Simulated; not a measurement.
Input and command of a calculation (plane waves; scalar-relativistic PAW potentials unless the input names others):

```yaml
crystal:
  lattice:
    - [3.446576357, 0.0, 0.0]
    - [-1.7232881785, 2.9848226813, 0.0]
    - [0.0, 0.0, 17.1918680939]
  atoms:
    - { symbol: "Y", position: [0.0, 0.0, 0.0] }
    - { symbol: "N", position: [0.6666666667, 0.3333333333, 0.0856200051] }
    - { symbol: "Y", position: [0.3333333333, 0.6666666667, 0.1673984607] }
    - { symbol: "N", position: [0.0, 0.0, 0.25] }
    - { symbol: "Y", position: [0.6666666667, 0.3333333333, 0.3326015393] }
    - { symbol: "N", position: [0.3333333333, 0.6666666667, 0.4143799949] }
    - { symbol: "Y", position: [0.0, 0.0, 0.5] }
    - { symbol: "N", position: [0.3333333333, 0.6666666667, 0.5856200051] }
    - { symbol: "Y", position: [0.6666666667, 0.3333333333, 0.6673984607] }
    - { symbol: "N", position: [0.0, 0.0, 0.75] }
    - { symbol: "Y", position: [0.3333333333, 0.6666666667, 0.8326015393] }
    - { symbol: "N", position: [0.6666666667, 0.3333333333, 0.9143799949] }
kpoints:
  mp_grid: { grid: [8, 8, 1] }
hamiltonian:
  xc: pbe
scf:
  occupations: { method: methfessel_paxton, width: 0.005 }
output:
  forces: true
  eigenvalues: true
  stress: true
accuracy: medium
```

```bash
dft run input.yaml --threads 1 --pin off --max-ram 2560MiB --backend cpu --events-out ev --progress --plain --runs-dir out
```

Abridged log:
```
Basis set: ecut = 420 eV, 3417 PW (Γ), exchange–correlation on 48×48×240 points (8 copies of the dense FFT grid, shifted against one another)
Bands: 60, of which v1, the nominal top of the filled ones, is band 48 counted from 1 (47 counted from 0)
Symmetry: 24 space group operations
k-points: 10 of 64
SCF iter   1: F=—  HF=-25415.741831 eV  |F-HF|=—  |Δ(HF+E_count)|=         —  Δρ=2.15e-3  dr2=8.85e-3  ethr=1.77e-3  ⟨swp⟩=6.5  Hψ=2188  notcnv=0  defer=14
SCF iter   2: F=—  HF=-25415.736566 eV  |F-HF|=—  |Δ(HF+E_count)|=   5.26e-3  S|Δr|=    0.00e0  Δρ=9.27e-4  dr2=1.33e-3  ethr=9.22e-6  ⟨swp⟩=2.5  Hψ=1064  notcnv=0  defer=64
SCF iter   3: F=—  HF=-25415.737009 eV  |F-HF|=—  |Δ(HF+E_count)|=   4.43e-4  S|Δr|=    0.00e0  Δρ=2.66e-4  dr2=9.82e-5  ethr=1.38e-6  ⟨swp⟩=2.1  Hψ=779  notcnv=0  defer=34
automatic band count: iteration 3 solves 57 bands in place of 60: the levels show a gap, and the empty bands left out lie too high to hold charge; the band table lists the bands solved (type scf.n_extra_bands for more)
SCF iter   4: F=—  HF=-25415.736847 eV  |F-HF|=—  |Δ(HF+E_count)|=   1.62e-4  S|Δr|=    0.00e0  Δρ=6.35e-5  dr2=7.49e-6  ethr=1.02e-7  ⟨swp⟩=2.0  Hψ=889  notcnv=0  defer=34
SCF iter   5: F=—  HF=-25415.736849 eV  |F-HF|=—  |Δ(HF+E_count)|=   1.98e-6  S|Δr|=    0.00e0  Δρ=1.87e-5  dr2=5.07e-7  ethr=7.80e-9  ⟨swp⟩=2.0  Hψ=765  notcnv=0  defer=34
SCF iter   6: F=-25415.736849 eV  HF=-25415.736849 eV  |F-HF|=4.80e-9  |Δ(HF+E_count)|=   3.42e-7  S|Δr|=    0.00e0  Δρ=4.45e-6  dr2=3.18e-8  ethr=1.04e-10  ⟨swp⟩=9.8  Hψ=2348  notcnv=0
SCF 1 converged in 6 iterations: F = -25415.736849 eV  dr2 = 3.18e-8
SCF converged after 6 iterations
Stability not checked: this state was not tested for a lower state beside it, because cold or Methfessel-Paxton smearing, or corrected tetrahedra, fill the levels in a way that the test cannot read (fill_not_monotonic; see scf.lower_state_search)
Free energy (F): -25415.736849 eV
Harris-Foulkes:  -25415.736849 eV  (|F-HF|=4.80e-9)
Internal energy: -25415.736849 eV  (E = F + TS)
E sigma→0 (E₀):  -25415.736849 eV
Fermi energy:    12.144843 eV
Step filling:    the computed levels leave a gap of 0.1017 eV = 20.3 smearing widths at the electron count; against every level under it full and every level over it empty, smearing changes F+E_penalty+E_count by +8.85e-47 meV and its σ→0 estimate by -4.51e-45 meV
--- Forces (eV/Å), atoms counted from 1 ---
  atom   1  Y      0.00000000     0.00000000     0.00000000
  atom   2  N      0.00000000     0.00000000     0.00791097
  atom   3  Y      0.00000000     0.00000000    -0.00455996
  atom   4  N      0.00000000     0.00000000     0.00000000
  atom   5  Y      0.00000000     0.00000000     0.00455996
  atom   6  N      0.00000000     0.00000000    -0.00791097
  atom   7  Y      0.00000000     0.00000000     0.00000000
  atom   8  N      0.00000000     0.00000000     0.00791097
  atom   9  Y      0.00000000     0.00000000    -0.00455996
  atom  10  N      0.00000000     0.00000000     0.00000000
  atom  11  Y      0.00000000     0.00000000     0.00455996
  atom  12  N      0.00000000     0.00000000    -0.00791097
--- Stress (GPa, compression-positive) ---
        0.007925       0.000000       0.000000
        0.000000       0.007925       0.000000
        0.000000       0.000000       0.294692
  P = ⅓ Tr σ = 0.1035 GPa (1.035 kbar)
```

Apart from outputs, empty bands and the relaxation, which only the reference makes, the input differs from a reference run on usual settings in kpoints.mp_grid.grid: [12, 12, 2] → [8, 8, 1]; accuracy: not typed → "medium"; scf.occupations.method: "gaussian" → "methfessel_paxton"; scf.occupations.width: 0.01 → 0.005; basis.ecutwfc: 420 → not typed. The reference, at the same geometry, ended its own course with pressure 0.00 GPa, largest force 0.000 eV/Å, gap on the mesh 0.11 eV. This run converged in 6 SCF iterations with an energy at zero smearing 3.05 meV/atom above the reference's, pressure 0.10 GPa, largest force 0.008 eV/Å, gap on the mesh 0.10 eV. Its k mesh is looser than usual, and the result moved.

The run took 7.2 s on 1 thread of AMD EPYC 7R43 64-Core Processor (Zen 3) (shared host), peak memory 0.55 GiB.